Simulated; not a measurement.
Elements on the sites of an ideal diamond lattice, at a guessed lattice constant:

```xyz
24
Lattice="-4.9156 -4.9156 0.0000 0.0000 4.9156 4.9156 -4.9156 4.9156 -4.9156" Properties=species:S:1:pos:R:3 pbc="T T T"
C    -2.4578    2.4578    0.0000
C    -2.4578    0.0000    2.4578
C    -4.9156    4.9157    0.0000
C    -2.4578    4.9156    2.4578
C    -6.1445    3.6868   -3.6867
C    -3.6867    1.2289    1.2289
C    -8.6024    3.6868   -1.2289
C    -1.2289    1.2289   -1.2289
Si   -4.9156    2.4579   -2.4578
Si   -4.9156    0.0000    0.0000
Si    0.0000    2.4578    2.4578
Si   -7.3735    2.4579    0.0000
Si   -8.6024    1.2290   -3.6867
Si   -1.2289    3.6867    1.2289
Si   -6.1445    6.1446   -1.2289
Si   -3.6867    6.1445    1.2289
Ge   -2.4578   -2.4578    0.0000
Ge    0.0000    0.0000    0.0000
Ge   -7.3735    0.0000   -2.4578
Ge   -4.9156    2.4578    2.4578
Ge   -6.1445    1.2289   -1.2289
Ge   -3.6867    3.6867   -1.2289
Ge   -6.1445    3.6867    1.2289
Ge   -3.6867   -1.2289   -1.2289
```

Cell and atoms were relaxed without symmetry on coarser meshes and computed once more. All numbers below come from DFT PBE, scalar-relativistic, plane waves, PAW.

Settings: cutoff 420 eV, Γ-centred mesh 5×5×4 on the computed 24-atom cell, Gaussian smearing of 0.10 eV; no spin polarisation.

The relaxation ran on 2×2×2 (shifted) and then 3×3×3 k points with a smearing of 0.1 eV, from sites shaken by 0.02 Å.

What does the relaxation give?

A volume of 15.88 Å³/atom and no gap on the mesh. It lies 0.58 eV/atom above the elements' standard states (static lattices, no corrections for gases). The atoms leave their sites by 0.51 Å (root mean square) and 0.90 Å at most, and the cell stretches by up to 6.4 % at fixed volume, so the lattice hasn't survived.

```xyz
24
Lattice="-4.9482 -4.9789 0.1943 -0.2864 5.0911 5.2074 -4.7217 4.9409 -4.7669" Properties=species:S:1:pos:R:3 pbc="T T T"
C    -2.7415    2.5083    0.8647
C    -2.0143    0.3089    2.1111
C    -4.9112    4.9314    0.3489
C    -2.6430    5.1406    2.6727
C    -5.9350    4.3207   -3.3309
C    -2.9217    1.2093    1.2930
C    -9.1724    3.5485   -0.3849
C    -1.6046    5.8741    3.4391
Si   -5.1757    2.6366   -2.8661
Si   -4.6189    0.3017    0.5972
Si   -4.8937    7.5761   -1.9563
Si   -7.7358    2.7432    0.3474
Si   -8.6639    1.2896   -3.3278
Si   -1.5905    3.8816    1.5509
Si   -6.1005    5.8173   -0.9168
Si   -3.8364    6.1130    1.4678
Ge   -7.2065    7.2812    0.6014
Ge   -0.5850    5.0183    4.9305
Ge   -7.3437   -0.1323   -1.8931
Ge   -5.2947    2.1654    2.9142
Ge   -5.9912    1.6701   -0.8593
Ge   -3.8349    3.4392   -0.5448
Ge   -6.2128    3.9686    1.5896
Ge   -3.8076    3.9339    4.0753
```

The final mesh leaves forces up to 0.21 eV/Å and stresses up to 0.2 GPa: the relaxation ran on a coarser mesh, so the cell's shape, its bonds and its energy belong partly to that mesh.

Cost: 2 runs of about 6.7 core-minutes in all (earlier runs that led there not counted), on Intel Xeon 6975P-C (Granite Rapids) (shared hosts).